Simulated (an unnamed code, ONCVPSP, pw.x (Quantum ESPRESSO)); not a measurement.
## What a changed setting does to a pw.x run (bcc Fe)

Potential: optimised norm-conserving Vanderbilt (ONCV), ONCVPSP 4.0.1.1 (patched build), PBE; core [Ne], reference 3s2 3p6 3d7 4s1; waves: 3s+4s: rc 1.15 bohr, ncon 4, nbas 7, qcut 11.5 1/bohr, 2 projectors; 3p: rc 1.25 bohr, ncon 4, nbas 8, qcut 8.9 1/bohr, 1 projector; 3d: rc 1.50 bohr, ncon 4, nbas 9, qcut 9.9 1/bohr, 2 projectors, debl 3 Ha; f scattering state at 0.06 Ha: rc 1.20 bohr, ncon 4, nbas 7, qcut 10.4 1/bohr, 1 projector; local part: polynomial inside 1.10 bohr (lpopt 5, dvloc0 0 Ha); core correction: Teter function, fcfact 4, rcfact 1.3.

The reference run (k-mesh 17³, cutoffs 125/500 Ry, Fermi–Dirac 0.01 Ry, mixing_beta 0.4, conv_thr 1e-9, no spin) gives -0.11 GPa at 10.545 Å³/atom, where all-electron LAPW gives 0.48 GPa. This run, with its own iteration cap, changes k-mesh points per axis to 1, a wrong or extreme entry chosen on purpose.

```
&control
  calculation='scf', prefix='x', pseudo_dir='./', outdir='./tmp', tstress=.true., disk_io='none'
/
&system
  ibrav=0, nat=1, ntyp=1, ecutwfc=125, ecutrho=500, nbnd=16,
  occupations='smearing', smearing='fd', degauss=0.01
/
&electrons
  conv_thr=1e-09, mixing_beta=0.4, electron_maxstep=70
/
ATOMIC_SPECIES
Fe 1.0 Fe.UPF
CELL_PARAMETERS angstrom
  -1.38142994 1.38142994 1.38142994
  1.38142994 -1.38142994 1.38142994
  1.38142994 1.38142994 -1.38142994
ATOMIC_POSITIONS crystal
Fe 0.0000 0.0000 0.0000
K_POINTS automatic
1 1 1 0 0 0
```

```bash
pw.x < Fe.scf.in > Fe.scf.out
```

Problem. How does the run end?

Solution. It converges in 10 iterations; the free energy moves by -7.17 eV/atom and the pressure by +20.74 GPa. The result is not a property of the crystal.

```
Message from routine setup:
     using ibrav=0 with symmetry is DISCOURAGED, use correct ibrav instead
     lattice parameter (alat)  =       4.5216  a.u.
     unit-cell volume          =      71.1612 (a.u.)^3
     number of electrons       =        16.00
     number of Kohn-Sham states=           16
     kinetic-energy cutoff     =     125.0000  Ry
     charge density cutoff     =     500.0000  Ry
     scf convergence threshold =      1.0E-09
     Exchange-correlation= PBE
     number of k points=     1  Fermi-Dirac smearing, width (Ry)=  0.0100
     iteration #  1     ecut=   125.00 Ry     beta= 0.40
     total energy              =    -248.69606596 Ry
     estimated scf accuracy    <       0.37239850 Ry
     iteration #  2     ecut=   125.00 Ry     beta= 0.40
     total energy              =    -248.70702800 Ry
     estimated scf accuracy    <       0.08683880 Ry
     iteration #  3     ecut=   125.00 Ry     beta= 0.40
     total energy              =    -248.70933069 Ry
     estimated scf accuracy    <       0.01263047 Ry
     [... 4 iterations left out ...]
     iteration #  8     ecut=   125.00 Ry     beta= 0.40
     total energy              =    -248.71006173 Ry
     estimated scf accuracy    <          1.4E-09 Ry
     iteration #  9     ecut=   125.00 Ry     beta= 0.40
     total energy              =    -248.71006172 Ry
     estimated scf accuracy    <       0.00000002 Ry
     iteration # 10     ecut=   125.00 Ry     beta= 0.40
     the Fermi energy is    19.5407 ev
!    total energy              =    -248.71006172 Ry
     estimated scf accuracy    <          8.1E-12 Ry
     smearing contrib. (-TS)   =      -0.00196794 Ry
     The total energy is F=E-TS. E is the sum of the following terms:
     one-electron contribution =     -97.73230624 Ry
     hartree contribution      =      59.19327412 Ry
     xc contribution           =     -31.72908660 Ry
     ewald contribution        =    -178.43997507 Ry
     convergence has been achieved in  10 iterations
          total   stress  (Ry/bohr**3)                   (kbar)     P=      206.31
     Message from routine punch:
     Nothing written, as per user request (disk_io='none')
```

The run took about 0.9 s on one core of a shared host (Neoverse-V2, 96 threads, 742 GiB, load 50).

The version of Quantum ESPRESSO was 7.5.
